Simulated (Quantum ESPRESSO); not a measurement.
Write the native input for Quantum ESPRESSO 7.5 that does the following.

| Property | Result |
| --- | --- |
| Task | single point |
| Functional | PBE |
| Potentials or basis | SSSP 1.3 efficiency PBE |
| Cutoff | 816 eV |
| Density cutoff | 6531 eV |
| k mesh | 6 × 6 × 4 |
| Occupations | fermi-dirac, width 0.05 eV |
| Spin | no spin polarisation |
| Mixing beta | 0.5 |
| Most SCF iterations | 120 |
| SCF threshold | 1e-09 Ry |

Sn2S3:

```
Sn S
1.0
     4.59954    0.00000    0.00000
     0.00000    4.59954    0.00000
     0.00000    0.00000    7.01570
Sn S
2 3
Direct
  0.50000 0.50000 0.00000
  0.50000 0.50000 0.50000
  0.50000 0.00000 0.50000
  0.00000 0.50000 0.50000
  0.00000 0.00000 0.00000
```

The cell was built by a generator and needn't be a form met in nature.

The input as run:

pw.in

```
&CONTROL
  calculation = 'scf'
  prefix = 'pwscf'
  outdir = './tmp'
  pseudo_dir = './pseudo'
  tprnfor = .true.
  tstress = .true.
  disk_io = 'nowf'
/
&SYSTEM
  ibrav = 0
  nat = 5
  ntyp = 2
  ecutwfc = 60
  ecutrho = 480
  nbnd = 32
  occupations = 'smearing'
  smearing = 'fd'
  degauss = 0.00367493
/
&ELECTRONS
  conv_thr = 1d-09
  electron_maxstep = 120
  mixing_beta = 0.5
/
ATOMIC_SPECIES
Sn   118.7100 Sn_pbe_v1.uspp.F.UPF
S     32.0600 s_pbe_v1.4.uspp.F.UPF
CELL_PARAMETERS angstrom
   4.5995365500    0.0000000000    0.0000000000
   0.0000000000    4.5995365500    0.0000000000
   0.0000000000    0.0000000000    7.0156970400
ATOMIC_POSITIONS crystal
Sn     0.5000000000    0.5000000000    0.0000000000
Sn     0.5000000000    0.5000000000    0.5000000000
S      0.5000000000    0.0000000000    0.5000000000
S      0.0000000000    0.5000000000    0.5000000000
S      0.0000000000    0.0000000000    0.0000000000
K_POINTS automatic
6 6 4 0 0 0
```

Potentials or basis: SSSP 1.3 efficiency PBE.

Command:

```sh
$ OMP_NUM_THREADS=1 pw.x -in pw.in > pw.out
```

It gave:

```
Pressure               : 4.3 GPa
Band gap on the k mesh : none (metal or under the smearing width)
```

Caveat: this functional lacks dispersion, which binds the layers, so the pressure and a relaxed spacing across them are unreliable.

Wall time 85 s on 1 thread of AMD EPYC 9R45 (Zen 5) (shared host), peak memory 0.75 GiB.
